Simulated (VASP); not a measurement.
# CsH in VASP: one cell, several levels of theory, part 2 of 2

VASP 6.6.1, plane waves, PAW. The steps go on from the part before.

## 3. Single point with r2SCAN

Contents of INCAR:

```
ENCUT = 520.000000
SIGMA = 0.010000
EDIFF = 1.00e-07
ALGO = Normal
METAGGA = R2SCAN
PREC = Accurate
IBRION = -1
ISIF = 2
ISMEAR = 0
NBANDS = 12
NELM = 120
NSW = 0
LASPH = .TRUE.
LCHARG = .FALSE.
LWAVE = .FALSE.
LREAL = .FALSE.
```

Contents of KPOINTS:

```
KPOINTS created by Atomic Simulation Environment
0
Gamma
8 8 8
0 0 0
```

Contents of KPOINTS_OPT:

```
special points
7
Reciprocal
0.0000000000 0.0000000000 0.0000000000 1
0.5000000000 0.0000000000 0.5000000000 1
0.6250000000 0.2500000000 0.6250000000 1
0.3750000000 0.3750000000 0.7500000000 1
0.5000000000 0.5000000000 0.5000000000 1
0.5000000000 0.2500000000 0.7500000000 1
0.0000000000 0.0000000000 0.5000000000 1
```

Contents of POSCAR:

```
Cs H
 1.0000000000000000
    -0.0730803695000000    3.1751874897999999    3.1751874897999999
     3.1751874897999999   -0.0730803695000000    3.1751874897999999
     3.1751874897999999    3.1751874897999999   -0.0730803695000000
 Cs  H
   1   1
Cartesian
  0.0000000000000000  0.0000000000000000  0.0000000000000000
  3.1386473050500006  3.1386473050500006  3.1386473050499997
```

The run is started by

```
$ mpirun -np 1 vasp_std
```

Standard output, without the iteration lines:

```text
POSCAR found type information on POSCAR CsH
 POSCAR found :  2 types and       2 ions
 -----------------------------------------------------------------------------
|                                                                             |
|                                                                             |
|     You enforced a specific xc type in the INCAR file but a different       |
|     I HOPE YOU KNOW WHAT YOU ARE DOING!                                     |
|                                                                             |
 -----------------------------------------------------------------------------

 LDA part: xc-table for (None), standard interpolation
 POSCAR, INCAR and KPOINTS ok, starting setup
 FFT: planning ... GRIDC
 FFT: planning ... GRID_SOFT
 FFT: planning ... GRID
 WAVECAR not read
 entering main loop
 Start KPOINTS_OPT (optional k-point list driver)
k-point batch [1-7\7]
```

OSZICAR:

```text
N       E                     dE             d eps       ncg     rms          rms(c)
DAV:   1     0.195647018921E+02    0.19565E+02   -0.41453E+03  1560   0.697E+02
DAV:   2    -0.277570710109E+02   -0.47322E+02   -0.44620E+02  1960   0.115E+02
DAV:   3    -0.317956296012E+02   -0.40386E+01   -0.40306E+01  1960   0.365E+01
DAV:   4    -0.318328907538E+02   -0.37261E-01   -0.37258E-01  1788   0.395E+00
DAV:   5    -0.318330456220E+02   -0.15487E-03   -0.15487E-03  2016   0.266E-01    0.353E+00
DAV:   6    -0.291479364944E+02    0.26851E+01   -0.49151E-01  1812   0.423E+00    0.191E+00
DAV:   7    -0.289732654885E+02    0.17467E+00   -0.11815E+00  1868   0.417E+00    0.103E+00
DAV:   8    -0.289878081433E+02   -0.14543E-01   -0.12390E-01  1776   0.186E+00    0.346E-01
DAV:   9    -0.289909725252E+02   -0.31644E-02   -0.18126E-02  1692   0.106E+00    0.308E-01
DAV:  10    -0.289871135469E+02    0.38590E-02   -0.37801E-03  1868   0.302E-01    0.312E-02
DAV:  11    -0.289870605935E+02    0.52953E-04   -0.38093E-04  1752   0.126E-01    0.138E-02
DAV:  12    -0.289870644183E+02   -0.38247E-05   -0.12582E-05  1972   0.246E-02    0.332E-03
DAV:  13    -0.289870661672E+02   -0.17490E-05   -0.16225E-06  1764   0.832E-03    0.117E-03
DAV:  14    -0.289870657791E+02    0.38816E-06   -0.14287E-07  1940   0.239E-03    0.663E-04
DAV:  15    -0.289870658681E+02   -0.88973E-07   -0.34301E-08   908   0.110E-03
   1 F= -.28987066E+02 E0= -.28987066E+02  d E =-.146294E-44
       N       E                     dE             ncg
DAV:   1     0.525868480938E+03   -0.25063E+04      168
DAV:   2     0.172257687014E+03   -0.35361E+03      228
DAV:   3     0.145516578031E+03   -0.26741E+02      212
DAV:   4     0.145301769579E+03   -0.21481E+00      200
DAV:   5     0.145301001101E+03   -0.76848E-03      216
DAV:   6     0.145300997990E+03   -0.31110E-05      200
DAV:   7     0.145300997971E+03   -0.19728E-07      220
```

OUTCAR, selected sections:

```text
k-points           NKPTS =     65   k-points in BZ     NKDIM =     65   number of bands    NBANDS=     12

   NELECT =      10.0000    total number of electrons

   dimension x,y,z NGX =    36 NGY =   36 NGZ =   36
   dimension x,y,z NGXF=    72 NGYF=   72 NGZF=   72

  energy-cutoff  :      520.00
  volume of cell :       66.23
      direct lattice vectors                 reciprocal lattice vectors
    -0.073080370  3.175187490  3.175187490    -0.152136158  0.155720227  0.155720227
     3.175187490 -0.073080370  3.175187490     0.155720227 -0.152136158  0.155720227
     3.175187490  3.175187490 -0.073080370     0.155720227  0.155720227 -0.152136158

 k-points in reciprocal lattice and weights: KPOINTS created by Atomic Simulation Env
   0.00000000  0.00000000  0.00000000       0.002
   0.12500000  0.00000000  0.00000000       0.012
   0.25000000  0.00000000  0.00000000       0.012
   0.37500000  0.00000000  0.00000000       0.012
   0.50000000  0.00000000  0.00000000       0.006
   0.12500000  0.12500000  0.00000000       0.012
   0.25000000  0.12500000  0.00000000       0.023
   0.37500000  0.12500000  0.00000000       0.023
[... 57 more k-points ...]

 E-fermi :  -0.1000

 k-point     1 :       0.0000    0.0000    0.0000
  band No.  band energies     occupation
      1     -22.2844      2.00000
      2      -8.3952      2.00000
      3      -8.3952      2.00000
      4      -8.3804      2.00000
      5      -1.8200      2.00000
      6       5.3663      0.00000
      7       5.3663      0.00000
      8       5.6350      0.00000
      9       6.0996      0.00000
     10       7.3541      0.00000
     11       7.3541      0.00000
     12       8.9848      0.00000

 k-point     2 :       0.1250    0.0000    0.0000
  band No.  band energies     occupation
      1     -22.2741      2.00000
      2      -8.5214      2.00000
      3      -8.4057      2.00000
      4      -8.3958      2.00000
      5      -1.5990      2.00000
      6       4.8631      0.00000
      7       5.4585      0.00000
      8       5.6924      0.00000
      9       6.0083      0.00000
     10       7.0199      0.00000
     11       7.0600      0.00000
     12       9.6713      0.00000

 k-point     3 :       0.2500    0.0000    0.0000
  band No.  band energies     occupation
      1     -22.2491      2.00000
      2      -8.8072      2.00000
      3      -8.4308      2.00000
      4      -8.4281      2.00000
      5      -1.0650      2.00000
      6       3.7745      0.00000
      7       5.3915      0.00000
      8       5.6938      0.00000
      9       6.1595      0.00000
     10       7.0308      0.00000
     11       7.1590      0.00000
     12      11.1538      0.00000

 k-point     4 :       0.3750    0.0000    0.0000
  band No.  band energies     occupation
      1     -22.2237      2.00000
      2      -9.0670      2.00000
      3      -8.4597      2.00000
      4      -8.4555      2.00000
      5      -0.4933      2.00000
      6       2.8557      0.00000
      7       5.0764      0.00000
      8       5.3682      0.00000
      9       6.8550      0.00000
     10       7.8175      0.00000
     11       8.0296      0.00000
     12      11.1349      0.00000

 k-point     5 :       0.5000    0.0000    0.0000
  band No.  band energies     occupation
      1     -22.2131      2.00000
      2      -9.1684      2.00000
      3      -8.4727      2.00000
      4      -8.4656      2.00000
      5      -0.2220      2.00000
      6       2.4714      0.00000
      7       4.9365      0.00000
      8       5.2279      0.00000
      9       7.5014      0.00000
     10       8.4336      0.00000
     11       8.6521      0.00000
     12      10.0589      0.00000

 k-point     6 :       0.1250    0.1250    0.0000
  band No.  band energies     occupation
      1     -22.2701      2.00000
      2      -8.5186      2.00000
      3      -8.4352      2.00000
      4      -8.4221      2.00000
      5      -1.5453      2.00000
      6       4.9184      0.00000
      7       5.3617      0.00000
      8       5.5841      0.00000
      9       5.8168      0.00000
     10       6.9486      0.00000
     11       7.5079      0.00000
     12       9.9356      0.00000

 k-point     7 :       0.2500    0.1250    0.0000
  band No.  band energies     occupation
      1     -22.2496      2.00000
      2      -8.7337      2.00000
      3      -8.4601      2.00000
      4      -8.4576      2.00000
      5      -1.1804      2.00000
      6       4.1825      0.00000
      7       4.8286      0.00000
      8       5.9101      0.00000
      9       6.2948      0.00000
     10       6.8438      0.00000
     11       7.6414      0.00000
     12      10.8523      0.00000

 k-point     8 :       0.3750    0.1250    0.0000
  band No.  band energies     occupation
      1     -22.2243      2.00000
      2      -8.9838      2.00000
      3      -8.4968      2.00000
      4      -8.4885      2.00000
      5      -0.7159      2.00000
      6       3.2945      0.00000
      7       4.8114      0.00000
      8       5.6742      0.00000
      9       6.7153      0.00000
     10       7.5524      0.00000
     11       8.2765      0.00000
     12      11.3386      0.00000

 k-point     9 :       0.5000    0.1250   -0.0000
  band No.  band energies     occupation
      1     -22.2092      2.00000
      2      -9.1202      2.00000
      3      -8.5384      2.00000
      4      -8.4934      2.00000
      5      -0.3994      2.00000
      6       2.7924      0.00000
      7       4.8771      0.00000
      8       5.4318      0.00000
      9       7.2599      0.00000
     10       8.5974      0.00000
     11       8.7495      0.00000
     12       9.8466      0.00000

 k-point    10 :      -0.3750    0.1250   -0.0000
  band No.  band energies     occupation
      1     -22.2134      2.00000
      2      -9.0809      2.00000
      3      -8.5572      2.00000
      4      -8.4708      2.00000
      5      -0.4402      2.00000
      6       2.8868      0.00000
      7       4.8512      0.00000
      8       5.4163      0.00000
      9       7.4543      0.00000
     10       7.7845      0.00000
     11       8.8283      0.00000
     12      10.1127      0.00000

[... the tables of k-points 11 to 65 left out ...]

  Total       -0.0732980     -0.0732980     -0.0732980      0.0406022      0.0406022      0.0406022
  in kB       -1.7730727     -1.7730727     -1.7730727      0.9821650      0.9821650      0.9821650
  external PRESSURE =      -1.7730727 kB  Pullay stress =       0.0000000 kB

 POSITION                                       TOTAL-FORCE (eV/Angst)
 -----------------------------------------------------------------------------------
      0.00000      0.00000      0.00000        -0.000000      0.000000     -0.000000
      3.13865      3.13865      3.13865         0.000000     -0.000000      0.000000
 -----------------------------------------------------------------------------------
    total drift:                               -0.000000      0.000000      0.000000

  FREE ENERGIE OF THE ION-ELECTRON SYSTEM (eV)
  ---------------------------------------------------
  free  energy   TOTEN  =       -28.9870658681 eV

  energy  without entropy=      -28.9870658681  energy(sigma->0) =      -28.98706587
```

Hardware: 1 MPI rank of Intel Xeon 6975P-C, shared host.

The levels at the points of KPOINTS_OPT are read from vasprun.xml.

Band energies at the special points (eV, zero at the top of v, the last band that the electrons fill by count):

```csv
point,v−1,v,c,c+1
Γ,-8.18,-1.62,5.56,5.56
X,-8.43,-1.11,3.52,5.97
U,-8.40,-0.73,3.85,5.17
K,-8.40,-0.73,3.85,5.17
L,-8.30,0.00,2.67,5.15
W,-8.49,-0.70,4.48,4.60
```

The r2SCAN gap is 2.67 eV and indirect (L to (0.00, 0.00, 0.50)), with 2.67 eV as the least direct one. The pressure is -0.18 GPa; the forces vanish within 0.01 eV/Å.

## 4. What came out

What follows sums up all 2 parts.

```
 level  gap (eV)  pressure (GPa)  unnamed: gap (eV)  unnamed: pressure (GPa)
   PBE      2.31            0.06              2.33                    0.05
r2SCAN      2.67           -0.18              2.68                   -0.20
```

**Reading.** The gap runs from 2.31 eV (PBE) to 2.67 eV (r2SCAN). Spin-orbit coupling is left out, though the cell holds Cs (Z = 55). The two programs agree on the gap within 0.03 eV, far less than the spread between functionals. The two codes have different PAW datasets and cutoffs.

Wall-clock times with 2 atoms in the input: PBE single point, 23 s; r2SCAN single point, 83 s. They ran on one MPI rank of Intel Xeon 6975P-C. The times give a sense of scale, and aren't a controlled comparison. The machines were shared with other jobs.
